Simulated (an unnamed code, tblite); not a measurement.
LaAs: GFN2-xTB, run from Python

These are simulated results from tblite 0.8.0, not measurements. The cell was built from a prototype and was relaxed with r2SCAN in plane waves (unnamed code). Not every such cell is a known phase. All runs are without spin polarisation.

Space group Fm-3m (No. 225), cubic; conventional cell a = 6.204 Å, 29.85 Å³ an atom. La is surrounded by 6 As at 3.10 Å; As is surrounded by 6 La at 3.10 Å.

tblite solves periodic systems at the zone centre alone, so the script builds a cluster of 2×2×2 conventional cells (64 atoms), which folds in a coarse mesh of k points.

run.py reads:

```python
import json
from ase import Atoms
from ase.build import make_supercell
from ase.units import Bohr, GPa, Hartree
from tblite.interface import Calculator

atoms = Atoms(['La', 'As'],
              cell=[[0.0, 3.10202901, 3.10202901], [3.10202901, 0.0, 3.10202901], [3.10202901, 3.10202901, 0.0]],
              scaled_positions=[[0.0, 0.0, 0.0], [0.5, 0.5, 0.5]],
              pbc=True)
cluster = make_supercell(atoms, [[-2, 2, 2], [2, -2, 2], [2, 2, -2]])
calc = Calculator('GFN2-xTB', cluster.numbers, cluster.positions / Bohr, lattice=cluster.cell[:] / Bohr, periodic=cluster.pbc)
calc.set('temperature', 0.02 / Hartree)
calc.set('max-iter', 150)
res = calc.singlepoint()
levels = res.get('orbital-energies') * Hartree
nv = round(res.get('orbital-occupations').sum() / 2)
cells = len(cluster) // len(atoms)
out = {'energy_per_cell': res.get('energy') * Hartree / cells, 'homo': levels[nv - 1], 'lumo': levels[nv],
       'stress': (-res.get('virial') * Hartree / cluster.get_volume() / GPa).tolist(), 'charges': res.get('charges')[:len(atoms)].tolist(), 'electrons': 2 * nv / cells}
json.dump(out, open('results.json', 'w'))
for key, value in out.items():
    print(key, value)
```

Command: `python run.py`.

What it printed:

```
------------------------------------------------------------
  cycle        total energy    energy error   density error
------------------------------------------------------------
      1     -115.9821913036  -1.1619145E+02   2.4476315E-01
      2     -113.2791157485   2.7030756E+00   2.4469356E-01
      3     -116.9797836524  -3.7006679E+00   1.4903968E-01
      4     -117.5098791924  -5.3009554E-01   3.9556648E-02
      5     -99.97076234967   1.7539117E+01   3.7390095E-01
      6     -116.8354013337  -1.6864639E+01   7.6765820E-02
      7     -117.5355673001  -7.0016597E-01   2.1771721E-02
      8     -117.5027602538   3.2807046E-02   2.6652791E-02
      9     -117.5696426620  -6.6882408E-02   1.0750517E-02
     10     -117.5689665319   6.7613005E-04   1.0578159E-02
     11     -117.5616645952   7.3019367E-03   1.1860277E-02
     12     -117.5665039073  -4.8393121E-03   1.0280861E-02
     13     -117.5582996581   8.2042492E-03   1.3004665E-02
     14     -117.5608615840  -2.5619258E-03   1.2276604E-02
     15     -117.5461998510   1.4661733E-02   1.5150807E-02
     16     -117.5696045570  -2.3404706E-02   6.9860413E-03
     17     -117.5702515841  -6.4702711E-04   5.3527561E-03
     18     -117.5701878940   6.3690085E-05   5.1100932E-03
     19     -117.5703856356  -1.9774160E-04   4.5329884E-03
     20     -117.5711363947  -7.5075908E-04   3.7874435E-03
     21     -117.5711170738   1.9320892E-05   3.9167627E-03
     22     -117.5711010435   1.6030276E-05   3.8413132E-03
     23     -117.5711071649  -6.1213973E-06   3.6384438E-03
     24     -117.5711696997  -6.2534803E-05   3.4742268E-03
     25     -117.5712289420  -5.9242250E-05   3.2841709E-03
     26     -117.5712885805  -5.9638472E-05   3.0363808E-03
     27     -117.5712642332   2.4347297E-05   3.1155637E-03
     28     -117.5712805842  -1.6351063E-05   2.9172993E-03
     29     -117.5713630367  -8.2452444E-05   2.2513673E-03
     30     -117.5713362207   2.6815993E-05   1.7948321E-03
     31     -117.5715113608  -1.7514016E-04   1.3152658E-03
     32     -117.5715079316   3.4291987E-06   1.3356852E-03
     33     -117.5715041097   3.8219921E-06   1.3544257E-03
     34     -117.5715276599  -2.3550281E-05   1.0985667E-03
     35     -117.5715452330  -1.7573100E-05   8.7466737E-04
     36     -117.5715544314  -9.1983438E-06   7.8219236E-04
     37     -117.5715456502   8.7812165E-06   8.2194730E-04
     38     -117.5715559147  -1.0264536E-05   7.4397921E-04
     39     -117.5715600306  -4.1159502E-06   6.9109040E-04
     40     -117.5715673833  -7.3526718E-06   5.8790820E-04
     41     -117.5715734111  -6.0277731E-06   4.7000221E-04
     42     -117.5715749363  -1.5252154E-06   4.5081791E-04
     43     -117.5715734030   1.5333015E-06   4.4462303E-04
     44     -117.5715734094  -6.4321455E-09   4.3627607E-04
     45     -117.5715741205  -7.1106527E-07   4.2853057E-04
     46     -117.5715788705  -4.7500078E-06   3.8841910E-04
     47     -117.5715804391  -1.5685949E-06   3.7356436E-04
     48     -117.5715805256  -8.6452488E-08   3.7357103E-04
     49     -117.5715806825  -1.5690281E-07   3.7236536E-04
     50     -117.5715811960  -5.1353226E-07   3.6320072E-04
     51     -117.5715812018  -5.8395386E-09   3.6094435E-04
     52     -117.5715812396  -3.7728427E-08   3.5937001E-04
     53     -117.5715810434   1.9618706E-07   3.6108228E-04
     54     -117.5715813469  -3.0349435E-07   3.4787151E-04
     55     -117.5715814125  -6.5589674E-08   3.4560235E-04
     56     -117.5715813143   9.8157955E-08   3.4551699E-04
     57     -117.5715811329   1.8138054E-07   3.4462685E-04
     58     -117.5715807079   4.2503744E-07   3.3293185E-04
     59     -117.5715806403   6.7558730E-08   3.3369579E-04
     60     -117.5715774865   3.1538538E-06   3.4656324E-04
     61     -117.5715772237   2.6274645E-07   3.4598932E-04
     62     -117.5715771309   9.2850030E-08   3.4716927E-04
     63     -117.5715761993   9.3162416E-07   3.5712697E-04
     64     -117.5715744563   1.7429648E-06   3.7225978E-04
     65     -117.5715740169   4.3943321E-07   3.7296758E-04
     66     -117.5715742824  -2.6553103E-07   3.6790730E-04
     67     -117.5715748265  -5.4413496E-07   3.6210033E-04
     68     -117.5715747522   7.4321633E-08   3.6281393E-04
     69     -117.5715746711   8.1077445E-08   3.6298019E-04
     70     -117.5715750942  -4.2303736E-07   3.5743971E-04
     71     -117.5715765251  -1.4309701E-06   3.4042041E-04
     72     -117.5715765693  -4.4182499E-08   3.4048096E-04
     73     -117.5715768879  -3.1858933E-07   3.4039102E-04
     74     -117.5715773787  -4.9080481E-07   3.3722487E-04
     75     -117.5715771119   2.6685129E-07   3.3448641E-04
     76     -117.5715770685   4.3362462E-08   3.3026533E-04
     77     -117.5715771756  -1.0715208E-07   3.3100691E-04
     78     -117.5715773293  -1.5361937E-07   3.3101947E-04
     79     -117.5715769541   3.7520152E-07   3.3439047E-04
     80     -117.5715766947   2.5937933E-07   3.4162087E-04
     81     -117.5715769968  -3.0209584E-07   3.3877701E-04
     82     -117.5715778123  -8.1548647E-07   3.3033597E-04
     83     -117.5715778540  -4.1745437E-08   3.2984727E-04
     84     -117.5715782939  -4.3986054E-07   3.2575035E-04
     85     -117.5715797725  -1.4785827E-06   3.0872197E-04
     86     -117.5715802171  -4.4467993E-07   3.0239375E-04
     87     -117.5715804733  -2.5620979E-07   2.9999829E-04
     88     -117.5715814298  -9.5650572E-07   2.8682942E-04
     89     -117.5715816824  -2.5254010E-07   2.8186392E-04
     90     -117.5715816642   1.8225492E-08   2.8243929E-04
     91     -117.5715820739  -4.0977699E-07   2.7415580E-04
     92     -117.5715818527   2.2122560E-07   2.7845204E-04
     93     -117.5715823367  -4.8402605E-07   2.6771522E-04
     94     -117.5715824561  -1.1936228E-07   2.6500948E-04
     95     -117.5715823029   1.5319729E-07   2.6841792E-04
     96     -117.5715825613  -2.5839982E-07   2.6179496E-04
     97     -117.5715823296   2.3165971E-07   2.6649242E-04
     98     -117.5715822879   4.1773646E-08   2.6679693E-04
     99     -117.5715820759   2.1201799E-07   2.7163690E-04
    100     -117.5715818040   2.7186688E-07   2.7586154E-04
    101     -117.5715817498   5.4164460E-08   2.7450849E-04
    102     -117.5715816370   1.1277263E-07   2.7659913E-04
    103     -117.5715816145   2.2540618E-08   2.7548501E-04
    104     -117.5715817642  -1.4967156E-07   2.7252559E-04
    105     -117.5715819059  -1.4168319E-07   2.6985336E-04
    106     -117.5715818790   2.6879533E-08   2.7037814E-04
    107     -117.5715821843  -3.0528442E-07   2.6436443E-04
    108     -117.5715827432  -5.5889548E-07   2.5303777E-04
    109     -117.5715832252  -4.8207428E-07   2.4322034E-04
    110     -117.5715838386  -6.1340808E-07   2.2917376E-04
    111     -117.5715838850  -4.6355169E-08   2.2799282E-04
    112     -117.5715845077  -6.2267397E-07   2.1277020E-04
    113     -117.5715847499  -2.4224441E-07   2.0632227E-04
    114     -117.5715848034  -5.3464362E-08   2.0498927E-04
    115     -117.5715852802  -4.7681183E-07   1.9159003E-04
    116     -117.5715855834  -3.0321661E-07   1.8269987E-04
    117     -117.5715861681  -5.8465660E-07   1.6365397E-04
    118     -117.5715862613  -9.3262756E-08   1.6037397E-04
    119     -117.5715870501  -7.8880620E-07   1.2990706E-04
    120     -117.5715873309  -2.8079292E-07   1.1771805E-04
    121     -117.5715877935  -4.6259278E-07   9.3490255E-05
    122     -117.5715881141  -3.2056641E-07   7.2875408E-05
    123     -117.5715883772  -2.6308473E-07   4.9452160E-05
    124     -117.5715884464  -6.9203651E-08   4.1482668E-05
    125     -117.5715884511  -4.7010502E-09   4.0840230E-05
    126     -117.5715885463  -9.5266230E-08   2.5640548E-05
    127     -117.5715885567  -1.0322708E-08   2.3398824E-05
    128     -117.5715885572  -5.0248161E-10   2.3283770E-05
    129     -117.5715885813  -2.4139624E-08   1.6821433E-05
------------------------------------------------------------

energy_per_cell -99.97768382450312
homo -9.399518155484424
lumo -9.364143178321969
stress [[4.310767993956909, -2.6420292382990104e-10, -4.0019492845879515e-10], [-2.6420314235466294e-10, 4.310767984406163, 3.939519780576903e-09], [-4.001949303164744e-10, 3.939519727915253e-09, 4.310767954738052]]
charges [0.24459880323197192, -0.24464110293311936]
electrons 8.0
```

The cycle table is in hartree for the whole cluster, and the lines after it are in eV (the energy for one cell). The printed stress is in GPa and positive in compression, and the pressure is its mean diagonal.

GFN2-xTB gives a gap of 0.04 eV. On the same cell, plane-wave PBE (unnamed code, 8×8×8 k points and the special points) gives no gap (an overlap of 0.17 eV at the points read) and r2SCAN a gap of 0.08 eV; on shared hosts these took about 2.4 and 6.6 core-seconds on the 2-atom cell. Spin-orbit coupling, left out in all these runs, can cut or reorder the gap by tenths of an eV, up to about 1 eV with Pb or Bi.

The pressure on this cell is 4.3 GPa (positive in compression).

xTB was fitted mostly to molecules, and a small cluster samples few k points, so gaps, pressures and kinks along a curve can be far from a solid's.

Spin-orbit coupling is left out.
